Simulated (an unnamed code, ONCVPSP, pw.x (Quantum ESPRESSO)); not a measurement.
carbon: does the ONCV potential hold in the solid?

- Element: carbon (C)
- Generator: ONCVPSP 4.0.1.1 (patched build)
- Type: optimised norm-conserving Vanderbilt (ONCV)
- Functional: PBE
- Relativity: scalar-relativistic
- Frozen core: [He]
- Valence charge: 4
- Reference configuration: 2s2 2p2
- Partial waves: 2s: rc 1.30 bohr, ncon 4, nbas 8, qcut 5.8 1/bohr, local; 2p: rc 2.25 bohr, ncon 4, nbas 7, qcut 6.8 1/bohr, 1 projector; d scattering state at 0.13 Ha: rc 1.90 bohr, ncon 4, nbas 8, qcut 4.5 1/bohr, 2 projectors, debl 0.4 Ha
- Local potential: the s channel
- Core correction: Teter function, fcfact 3.75, rcfact 1.25

Atomic tests: cutoffs needed: 15 Ha and 55 Ha (the cutoffs (Ha) at which the residual kinetic energy of the hardest occupied pseudo-wave falls to 1 and 0.1 mHa per electron); ghost test: no bound ghost flagged; no localised positive-energy state flagged; largest excitation error: +849 meV (all-electron minus pseudo) for 2s1 2p0, out of 4 test configurations.

Crystal test: bcc C in pw.x 7.5, no spin, 18³ k-points, Fermi–Dirac smearing 0.01 Ry, cutoffs 130/520 Ry. The lattice is a test structure that the element need not adopt, and mesh and smearing are coarse.

pw.x input:

```
&control
  calculation='scf', prefix='x', pseudo_dir='./', outdir='./tmp', tstress=.true., disk_io='none'
/
&system
  ibrav=0, nat=1, ntyp=1, ecutwfc=130, ecutrho=520, nbnd=9,
  occupations='smearing', smearing='fd', degauss=0.01
/
&electrons
  conv_thr=1e-09, mixing_beta=0.4, electron_maxstep=70
/
ATOMIC_SPECIES
C 1.0 C.UPF
CELL_PARAMETERS angstrom
  -1.17891406 1.17891406 1.17891406
  1.17891406 -1.17891406 1.17891406
  1.17891406 1.17891406 -1.17891406
ATOMIC_POSITIONS crystal
C 0.0000 0.0000 0.0000
K_POINTS automatic
18 18 18 0 0 0
```

```bash
pw.x < C.scf.in > C.scf.out
```

Question: How does the run end?

Answer: It converges; the pressure is 4.30 GPa against 4.10 GPa from all-electron LAPW. The largest radius (2.25 bohr) exceeds half the bond length (1.93 bohr), so the spheres overlap, which is one possible source of error among others. The log shows:

```
Message from routine setup:
     using ibrav=0 with symmetry is DISCOURAGED, use correct ibrav instead
     lattice parameter (alat)  =       3.8587  a.u.
     unit-cell volume          =      44.2286 (a.u.)^3
     number of electrons       =         4.00
     number of Kohn-Sham states=            9
     kinetic-energy cutoff     =     130.0000  Ry
     charge density cutoff     =     520.0000  Ry
     scf convergence threshold =      1.0E-09
     Exchange-correlation= PBE
     number of k points=   195  Fermi-Dirac smearing, width (Ry)=  0.0100
     iteration #  1     ecut=   130.00 Ry     beta= 0.40
     total energy              =     -11.30776154 Ry
     estimated scf accuracy    <       0.00061701 Ry
     iteration #  2     ecut=   130.00 Ry     beta= 0.40
     total energy              =     -11.30787114 Ry
     estimated scf accuracy    <       0.00022194 Ry
     iteration #  3     ecut=   130.00 Ry     beta= 0.40
     total energy              =     -11.30788149 Ry
     estimated scf accuracy    <       0.00000230 Ry
     iteration #  4     ecut=   130.00 Ry     beta= 0.40
     total energy              =     -11.30788164 Ry
     estimated scf accuracy    <          9.4E-09 Ry
     iteration #  5     ecut=   130.00 Ry     beta= 0.40
     the Fermi energy is    11.9891 ev
!    total energy              =     -11.30788164 Ry
     estimated scf accuracy    <          3.3E-10 Ry
     smearing contrib. (-TS)   =      -0.00154787 Ry
     The total energy is F=E-TS. E is the sum of the following terms:
     one-electron contribution =       5.03323260 Ry
     hartree contribution      =       0.30239598 Ry
     xc contribution           =      -3.57366859 Ry
     ewald contribution        =     -13.06829376 Ry
     convergence has been achieved in   5 iterations
          total   stress  (Ry/bohr**3)                   (kbar)     P=       43.02
     Message from routine punch:
     Nothing written, as per user request (disk_io='none')
```

Timing: one of the runs behind this, made with ONCVPSP, took 1.9 s on one thread of Arm Neoverse V2. The command was `oncvpsp.x < C.dat > C.out`. The machine was shared, so the time is rough.
